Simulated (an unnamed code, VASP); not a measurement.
# In3Sb in VASP and in the unnamed code

```xyz
4
Lattice="-3.2958 3.2958 3.2958 3.2958 -3.2958 3.2958 3.2958 3.2958 -3.2958" Properties=species:S:1:pos:R:3 pbc="T T T"
In    3.2958    0.0000    0.0000
In    0.0000    3.2958    0.0000
In    0.0000    0.0000    3.2958
Sb    0.0000    0.0000    0.0000
```

Alike in both runs: task relaxation of cell and atoms; functional PBE; k mesh 4 × 4 × 4; occupations gaussian, width 0.1 eV; no spin polarisation.

|  | VASP | unnamed code |
| --- | --- | --- |
| version | VASP 6.6.1 | unnamed code |
| potentials or method | VASP PAW PBE potentials, release 64 (In_d, Sb) | scalar-relativistic, plane waves, PAW |
| plane-wave cutoff (eV) | 600 | 420 |
| valence electrons in the cell | 44 | 54 |

```tsv
	VASP	unnamed code	unnamed code less VASP
gap on the k mesh at the Fermi level, each at its own relaxed structure (eV)	none	none	-
relaxed volume (Å³/atom)	29.22	29.37	+0.153
relaxed cell length with the largest relative difference (Å)	5.335	5.344	+0.0093
energy change over the relaxation (meV/atom)	-114	-114	-0.1
```

A gap of «none» marks a metal or a gap that the smearing closes. The two sets of potentials don't hold the same shells in valence.

Caveats: the volume moved by over 15 %. Spin-orbit coupling is left out, which matters for the levels of Sb.

Run times:

- unnamed code: 13 s of wall time on 1 thread of an Arm Neoverse V1, started by `dft run input.yaml --threads 1 --pin off --max-ram 2048MiB --backend cpu --events-out ev --progress --plain --runs-dir out`.

Each run was timed once on a host shared with other jobs, which can slow it. The unnamed code's time covers its whole relaxation, of 5 steps. The unnamed code was a development build.
